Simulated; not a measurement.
# Settings compared: OsO$_{2}$

Run with:

```bash
dft run input.yaml --threads 1 --pin off --max-ram 2560MiB --backend cpu --events-out ev --progress --plain --runs-dir out
```

The input file (plane waves):

```yaml
crystal:
  lattice:
    - [4.6016386, 0.0, 0.0]
    - [0.0, 4.6016386, 0.0]
    - [0.0, 0.0, 3.02489485]
  atoms:
    - { symbol: Os, position: [0.0, 0.0, 0.0] }
    - { symbol: Os, position: [0.5, 0.5, 0.5] }
    - { symbol: O, position: [0.304, 0.304, 0.0] }
    - { symbol: O, position: [0.696, 0.696, 0.0] }
    - { symbol: O, position: [0.804, 0.196, 0.5] }
    - { symbol: O, position: [0.196, 0.804, 0.5] }
kpoints:
  mp_grid: { grid: [4, 4, 6], shift: [0, 0, 0] }
magnetization:
  spin_polarized: true
scf:
  occupations: { method: gaussian, width: 0.0195 }
hamiltonian:
  pseudopotentials: { kind: paw }
  xc: pbe
  hubbard:
    projectors: all-electron-ortho-atomic
    sites: [{ species: Os, l: d, u_eff: 1.08 }]
basis:
  ecutwfc: 420
output:
  forces: true
  stress: true
  eigenvalues: true
```

Origin of the cell: a known structure type with other elements, at an estimated volume, so it need not be a known compound.

Output of this run (shortened):

```
Os: projections on atomic orbitals take those of the free atom [Kr 4d10 4f14] 5s2 5p6 5d6 6s2, of charge +0.00 (hamiltonian.pseudopotentials.projection_atoms); the dataset's partial waves lea […]
O: projections on atomic orbitals take those of the free atom [He] 2s2 2p4, of charge +0.00 (hamiltonian.pseudopotentials.projection_atoms); the dataset's partial waves leave at most 1.9e-8 o […]
band count auto-derived: 38 (N_el = 56.0; filled up to band 28; 34 by the electrons, moments and atoms)
Pseudopotentials: kind: paw
Pseudopotential: Os, paw, valence charge 16, recommended cutoff 420 eV (normal), Os.paw
Pseudopotential: O, paw, valence charge 6, recommended cutoff 420 eV (normal), O.paw
Functional definition: PBE
  exchange = pbe_x(kappa = kappa, mu = beta*pi^2/3)
  correlation = pbe_c(beta = beta)
Crystal: 6 atoms, lattice volume = 64.052 Å³
Basis set: ecut = 420 eV, 1227 PW (Γ), exchange–correlation on 64×64×48 points (8 copies of the dense FFT grid, shifted against one another)
Bands: 38, of which v1, the nominal top of the filled ones, is band 28 counted from 1 (27 counted from 0)
[… 7 lines left out …]
Initial density: superposition of atomic densities (chi_scale 0.1, normalization cell, long waves kept (reshape's long-wave potential 0.00 eV rms))
Functional: x = pbe(κ = 0.804, μ = 0.219515), c = pbe(β = 0.066725)
SCF iter   1: F=—  HF=-25031.830986 eV  Δρ=4.17e-2  dr2=2.11e0  dr2_m=0.00e0  M=0.000 μB ∫|m|=0.000 μB  defer=5
SCF iter   2: F=—  HF=-25029.379962 eV  Δρ=8.02e-2  dr2=9.27e-1  dr2_m=2.26e0  M=4.021 μB ∫|m|=4.021 μB  defer=17
SCF iter   3: F=—  HF=-25031.103615 eV  Δρ=4.35e-2  dr2=7.61e-1  dr2_m=3.45e-1  M=2.287 μB ∫|m|=2.310 μB  defer=106
SCF iter   4: F=—  HF=-25031.406305 eV  Δρ=3.33e-2  dr2=4.31e-1  dr2_m=2.24e-1  M=2.146 μB ∫|m|=2.165 μB  defer=140
SCF iter   5: F=—  HF=-25031.815617 eV  Δρ=1.64e-2  dr2=6.61e-2  dr2_m=1.31e-1  M=1.011 μB ∫|m|=1.045 μB  defer=163
[… 6 lines left out …]
SCF iter  12: F=—  HF=-25031.925752 eV  Δρ=1.80e-5  dr2=5.95e-8  dr2_m=1.39e-7  M=0.799 μB ∫|m|=0.802 μB
SCF iter  13: F=-25031.925752 eV  HF=-25031.925752 eV  Δρ=8.25e-6  dr2=2.26e-8  dr2_m=1.15e-8  M=0.799 μB ∫|m|=0.803 μB
SCF iter  14: F=-25031.925752 eV  HF=-25031.925752 eV  Δρ=5.08e-6  dr2=7.82e-9  dr2_m=4.39e-9  M=0.800 μB ∫|m|=0.803 μB
SCF iter  15: F=-25031.925752 eV  HF=-25031.925752 eV  Δρ=4.66e-6  dr2=7.83e-9  dr2_m=3.46e-9  M=0.800 μB ∫|m|=0.803 μB
SCF iter  16: F=-25031.925752 eV  HF=-25031.925752 eV  Δρ=8.95e-7  dr2=7.07e-10  dr2_m=1.94e-10  M=0.800 μB ∫|m|=0.803 μB
SCF 3 converged in 2 iterations: F = -25031.937733 eV  dr2 = 1.56e-9
SCF converged after 2 iterations
Magnetization: 0.4159 μB (28.2080 up, 27.7920 down)
Absolute magnetization: 0.8117 μB (∫|ρ↑−ρ↓|, with the PAW one-centre terms)
Spin contamination: 0.1075 ħ² per cell (⟨S²⟩ above its minimum at these occupations)
Per-site moments (μB) at R_I (Å): [(-0.115273, 0.816066), (0.339408, 0.816066), (0.034660, 0.816066), (0.034660, 0.816066), (-0.004190, 0.816066), (-0.004190, 0.816066)]
Free energy (F): -25031.937733 eV
Harris-Foulkes:  -25031.937733 eV  (|F-HF|=1.14e-9)
Internal energy: -25031.937157 eV  (E = F + TS)
E sigma→0 (E₀):  -25031.937445 eV
Entropy (-TS):   -0.000576 eV (-0.096 meV/atom)
Fermi energy:    14.498682 eV
--- Per-component energies (eV) ---
  E_band       = -403.154848
  E_kinetic    = 1827.614379
  E_local      = -3828.792377  (includes V_loc(G=0)·N_el)
  E_nonlocal   = 190.077869
  E_hartree    = 1455.820089
  E_xc         = -823.969019
  E_vxc        = -938.750058  (∫ρ·V_xc dr)
  E_hubbard    = 2.083731  (on-site DFT+U / exact-exchange correction)
  E_vhub       = -2.498968  (the Hubbard potential's part of the band-sum identity)
  E_paw        = -18656.772332  (= ΣΔE_a)
  E_vpaw       = -562.456384  (= ΣTr[D̂ρ^β])
  E_aug_tail   = 0.009747  (compensation charges beyond the density's cutoff)
  E_ewald      = -5198.009244
  E_smearing   = -0.000576  (= −TS)
[… 4 lines left out …]
  atom   3  O     -0.727441    -0.727441    -0.000000
  atom   4  O      0.727441     0.727441     0.000000
  atom   5  O     -0.284937     0.284937    -0.000000
  atom   6  O      0.284937    -0.284937     0.000000
  max |Σ_I F_I| component: 1.11e-16 eV/Å
--- Stress (GPa, compression-positive) ---
        4.197086       0.819969       0.000000
        0.819969       4.197086      -0.000000
        0.000000      -0.000000      22.562270
  P = ⅓ Tr σ = 10.3188 GPa (103.188 kbar)
Occupation matrices written to <dir>
```

The same input was run again with these changes:

1. `accuracy` default → low; `scf.occupations.width` 0.0195 → 0.3
2. `scf.eigensolver.kind` default → davidson; `scf.convergence.dr2_threshold` default → 1.0e-11
3. `hamiltonian.dispersion` default → d3bj; `scf.convergence.dr2_threshold` default → 1.0e-11
4. `scf.eigensolver.kind` default → davidson

```json
{"run": "base", "end": "converged", "SCF iterations": "25", "P (GPa)": "10.32", "max force component (eV/Å)": "0.727", "moment (μB)": "0.42", "ΔE(σ→0) (meV/atom)": "0"}
{"run": "1", "end": "converged", "SCF iterations": "26", "P (GPa)": "10.52", "max force component (eV/Å)": "0.482", "moment (μB)": "0.00", "ΔE(σ→0) (meV/atom)": "-2.60"}
{"run": "2", "end": "converged", "SCF iterations": "30", "P (GPa)": "10.32", "max force component (eV/Å)": "0.727", "moment (μB)": "0.42", "ΔE(σ→0) (meV/atom)": "0.00"}
{"run": "3", "end": "converged", "SCF iterations": "30", "P (GPa)": "6.74", "max force component (eV/Å)": "0.730", "moment (μB)": "0.42", "ΔE(σ→0) (meV/atom)": "–"}
{"run": "4", "end": "converged", "SCF iterations": "25", "P (GPa)": "10.32", "max force component (eV/Å)": "0.727", "moment (μB)": "0.42", "ΔE(σ→0) (meV/atom)": "0.00"}
```

Energies are compared only where functional, datasets, charge and starting cell are the same.

Not properties of the system: run 1 (too coarse or loose: `accuracy` = low, `scf.occupations.width` = 0.3).

Caveats of the base run: no spin-orbit coupling, though heavy elements are present; one start, so the magnetic state may not be the lowest; spin is on but no moment was typed; the k mesh is coarse if the cell is a metal.

Run 1: wide smearing.

The base run ran for 91 s on 1 thread of Arm Neoverse V1 (shared host), peak memory 0.66 GiB, from the program's own first density.
